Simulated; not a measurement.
**Relaxing vanadium (simple cubic)**

These are results of DFT, r2SCAN, plane waves (500 eV) with PAW, scalar-relativistic, not measurements. (PAW data from PBE, frozen cores regenerated.)

k-point mesh 13×13×13, Fermi-Dirac smearing 0.1 eV, no spin polarisation. Cell and atoms relax.

Starting structure:

```
V
1.0
     2.46252    0.00000    0.00000
     0.00000    2.46252    0.00000
     0.00000    0.00000    2.46252
V
1
Cartesian
  0.0000 0.0000 0.0000
```

Q: What cell does the relaxation end in?

A: Pm-3m with a = 2.429 Å; 14.33 Å³ per atom against 14.93 at the start (-4.1 %).

Q: How much energy does the relaxation gain?

A: 10.6 meV per atom.

Path of the relaxation (the plane waves are chosen anew near the end, which can shift the energy a little):

```tsv
step	E − E(final) (meV/atom)	V (Å³/atom)	P (GPa)	max force (eV/Å)
0	10.56	14.933	-5.38	0.000
1	0.45	14.473	-1.41	0.000
2	-0.28	14.317	0.09	0.000
3	-0.27	14.326	0.00	0.000
4	0.00	14.326	-0.02	0.000
```

The r2SCAN relaxation behind this took 17 s of wall time on one thread of Intel Xeon Platinum 8259CL (Skylake/Cascade Lake). The command was `dft run input.yaml --threads 1 --pin off --max-ram 3584MiB --backend cpu --events-out ev --progress --plain --runs-dir out`. The host was shared, and the program was a development build.
